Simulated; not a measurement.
All numbers below come from DFT PBE, scalar-relativistic, plane waves, PAW. All cells share a 420 eV cutoff and Γ-centred k meshes spaced at most about 0.3 Å⁻¹ (about 0.25 or finer for metals, 2π included). No spin polarisation.

Each guess is relaxed in cell and atoms at zero pressure, on a coarse mesh first where it starts far from rest and then on a converged one. The steps can't lower the symmetry of the start, but it can rise. Energies are static (0 K, no zero-point motion).

Two unrelaxed guesses for Be2CdO3:

A.

Space group R-3m:H (No. 166). a = 4.799 Å, b = 4.799 Å, c = 11.038 Å, α = 90.00°, β = 90.00°, γ = 120.00°
```
atom  site  symmetry       x       y       z
  Be    6c        3m  0.3333  0.6667  0.2925
  Cd    3a       -3m  0.0000  0.0000  0.0000
   O    9d      .2/m  0.8333  0.1667  0.1667
```

B.

Space group P-4m2 (No. 115). a = 3.745 Å, b = 3.745 Å, c = 5.333 Å, α = 90.00°, β = 90.00°, γ = 90.00°
```json
{"atom": "Be", "site": "2g", "symmetry": "2mm.", "x": "0.0000", "y": "0.5000", "z": "0.2679"}
{"atom": "Cd", "site": "1d", "symmetry": "-4m2", "x": "0.0000", "y": "0.0000", "z": "0.5000"}
{"atom": "O", "site": "1b", "symmetry": "-4m2", "x": "0.5000", "y": "0.5000", "z": "0.0000"}
{"atom": "O", "site": "1a", "symmetry": "-4m2", "x": "0.0000", "y": "0.0000", "z": "0.0000"}
{"atom": "O", "site": "1c", "symmetry": "-4m2", "x": "0.5000", "y": "0.5000", "z": "0.5000"}
```

Question: Where do they end, and which end is lower?

Answer: B ends lower, by 78 meV/atom. A: R-3m at 12.2 Å³/atom → R-3m at 15.1 Å³/atom; B: P-4m2 at 12.5 Å³/atom → P4/mmm at 13.8 Å³/atom. Counting O atoms around Be and Cd (those within 1.25 times the shortest such distance or 1.15 times the sum of covalent radii), the end of A has Be 3, Cd 6 and the end of B has Be 4, Cd 4. End of A. Conventional cell: a = 5.237 Å, c = 11.459 Å. Around Be lie 3 O at 1.55 Å and 1 Cd at 2.26 Å; around Cd lie 2 Be at 2.26 Å and 6 O at 2.44 Å; around O lie 2 Be at 1.55 Å and 2 Cd at 2.44 Å. End of B. Conventional cell: a = 3.296 Å, c = 7.595 Å. Around Be lie 4 O at 1.65 Å; around Cd lie 4 O at 2.33 Å; O on its first site has 4 Be at 1.65 Å; 2 more sites not described.

Ends held by symmetry can be saddle points. Neither end is the lowest form computed: that has space group Cmmm (No. 65) and lies 89 meV/atom below the better end. No dispersion correction is applied, so the spacing and binding between layers, chains or molecules are poorly described (P4/mmm), and this can change margins and order among such cells. Some candidate types were left out of the draw beforehand, so a known form may be missing.
